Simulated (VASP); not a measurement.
# P₄, relaxation of the atoms: which settings are enough?

P₄, molecule in box, 4 atoms in the cell. PBE, relaxation of the atoms; PAW potentials P (PBE set). VASP 6.6.1.

Wanted: energy within 1 meV/atom; two shortest distances of each atom within 0.01 Å.

POSCAR:
```
P
1.0
   12.0000000000      0.0000000000      0.0000000000
    0.0000000000     12.0000000000      0.0000000000
    0.0000000000      0.0000000000     11.0000000000
P
4
Direct
    0.4206570000      0.4951960000      0.5874780000
    0.5794460000      0.5131630000      0.5151440000
    0.4605450000      0.4111660000      0.4177650000
    0.4486680000      0.5891080000      0.4247850000
```

The series start from Force threshold EDIFFG (eV/Å): -0.02; Electronic threshold EDIFF (eV): 1e-6; Relaxation method: conjugate gradient, POTIM 0.5; Mixing and least electronic steps: default. Each series keeps the choices made before it, and each single choice may use up half of a tolerance.

## Force threshold EDIFFG (eV/Å)

| Force threshold EDIFFG (eV/Å) | Energy less reference (meV/atom) | Two shortest distances of each atom, largest deviation (Å) | Time (s) |
|---|---|---|---|
| -0.1 | 0.2 | 0.005 | 11 |
| -0.05 | 0.1 | 0.001 | 13 |
| -0.03 | 0.1 | 0.001 | 13 |
| -0.02 | 0.1 | 0.001 | 15 |
| -0.01 | 0.1 | 0.000 | 15 |
| -0.005 | 0.1 | 0.000 | 15 |
| -0.002 (reference) | 0.0 | 0.000 | 45 |

Chosen: -0.05, the loosest value from which every tighter one stays within half of the tolerance.

The chosen run and the next tighter one took the same steps, so the threshold itself isn't tested here.

## Electronic threshold EDIFF (eV)

| Electronic threshold EDIFF (eV) | Energy less reference (meV/atom) | Two shortest distances of each atom, largest deviation (Å) | Time (s) |
|---|---|---|---|
| 0.001 | 0.1 | 0.001 | 5.9 |
| 0.0001 | 0.0 | 0.000 | 7.0 |
| 1e-5 | 0.0 | 0.000 | 8.9 |
| 1e-6 | 0.0 | 0.000 | 13 |
| 1e-7 (reference) | 0.0 | 0.000 | 14 |

Chosen: 0.001.

## Relaxation method

| Relaxation method | Energy less reference (meV/atom) | Two shortest distances of each atom, largest deviation (Å) | SCF iterations | Time (s) |
|---|---|---|---|---|
| conjugate gradient, POTIM 0.5 | 0.0 | 0.000 | 31 | 5.9 |
| conjugate gradient, POTIM 0.2 | 0.1 | 0.003 | 27 | 5.8 |
| conjugate gradient, POTIM 1.0 | 0.0 | 0.000 | 37 | 6.9 |
| quasi-Newton, POTIM 0.5 | 0.1 | 0.003 | 25 | 4.4 |
| quasi-Newton, POTIM 0.3, 10 steps kept | 0.2 | 0.001 | 22 | 4.1 |
| quasi-Newton, POTIM 0.5, at least 5 electronic steps | 0.0 | 0.002 | 30 | 5.0 |
| damped dynamics, POTIM 0.2, SMASS 0.4 | -0.1 | 0.001 | 59 | 11 |
| damped dynamics, POTIM 0.4, SMASS 0.8 | -0.1 | 0.001 | 50 | 8.8 |
| velocity quench, POTIM 0.1 | 0.0 | 0.003 | 30 | 5.4 |

Chosen: quasi-Newton, POTIM 0.3, 10 steps kept, the fastest of those that stay within half of the tolerance.

## Mixing and least electronic steps

| Mixing and least electronic steps | Energy less reference (meV/atom) | Two shortest distances of each atom, largest deviation (Å) | SCF iterations | Time (s) |
|---|---|---|---|---|
| default | 0.0 | 0.000 | 22 | 4.1 |
| MAXMIX 40 | -0.2 | 0.001 | 25 | 4.4 |
| NELMIN 4 | 0.0 | 0.004 | 23 | 4.1 |
| NELMIN 4, MAXMIX 40 | -0.2 | 0.000 | 30 | 5.4 |
| ALGO Fast | -0.1 | 0.004 | 23 | 4.2 |

Chosen: default; no other choice that stays within half of the tolerance saves 30 % of the time.

## All choices together

| Input | Energy less reference (meV/atom) | Two shortest distances of each atom, largest deviation (Å) | Time (s) |
|---|---|---|---|
| program defaults (naive) | 0.1 | 0.001 | 7.9 |
| chosen settings | 0.3 | 0.001 | 4.1 |
| reference settings throughout | 0.0 | 0.000 | 49 |

The tolerance is met.

The naive input against the chosen one: PREC left to the program instead of Normal; EDIFF left to the program instead of 0.001; IBRION 2 instead of 1; NSW 50 instead of 150; EDIFFG left to the program instead of -0.05; POTIM 0.5 instead of 0.3; NFREE left to the program instead of 10.

Values of the reference run: Two shortest distances of each atom: 2.205, 2.205, 2.205, 2.205, 2.205, 2.205, 2.205, 2.205 A.

## The input

INCAR:
```
SYSTEM = P
PREC = Normal ; ENCUT = 250
EDIFF = 0.001 ; ISMEAR = 0
SIGMA = 0.01 ; ISYM = 0
LREAL = .False. ; LASPH = .True.
NELM = 100 ; ALGO = Normal
LWAVE = .False. ; LCHARG = .False.
IBRION = 1 ; NSW = 150
ISIF = 2 ; EDIFFG = -0.05
POTIM = 0.3 ; KPAR = 1
NFREE = 10
```

KPOINTS:
```
k-points
0
Gamma
  1 1 1
```

Commands:
```
cat potpaw_PBE.64/P/POTCAR > POTCAR
mpirun -np 4 vasp_gam > vasp.out
```

The naive input happens to agree within the tolerance here, in 7.9 s.

Limits: the cutoff lies under the usual one of these potentials, so the numbers hold a basis-set error.

The chosen input took VASP 6.6.1 4.1 s on 4 cores (Intel Xeon Platinum 8488C (Sapphire Rapids)), a shared host.

## An input that fails: ionic step far too long

VASP's message: internal error in: us.F  at line: 1398 internal ERROR SETYLM_AUG: 33 -34 33 33 32 2 -35 If you are not a developer, you should not encounter this problem. Please submit a bug report.

Changes against the starting input:
```
- NELM = 100
- IBRION = 2
- NSW = 150
- POTIM = 0.5
+ NELM = 60
+ IBRION = 3
+ NSW = 30
+ POTIM = 5.0
+ SMASS = 0.4
```
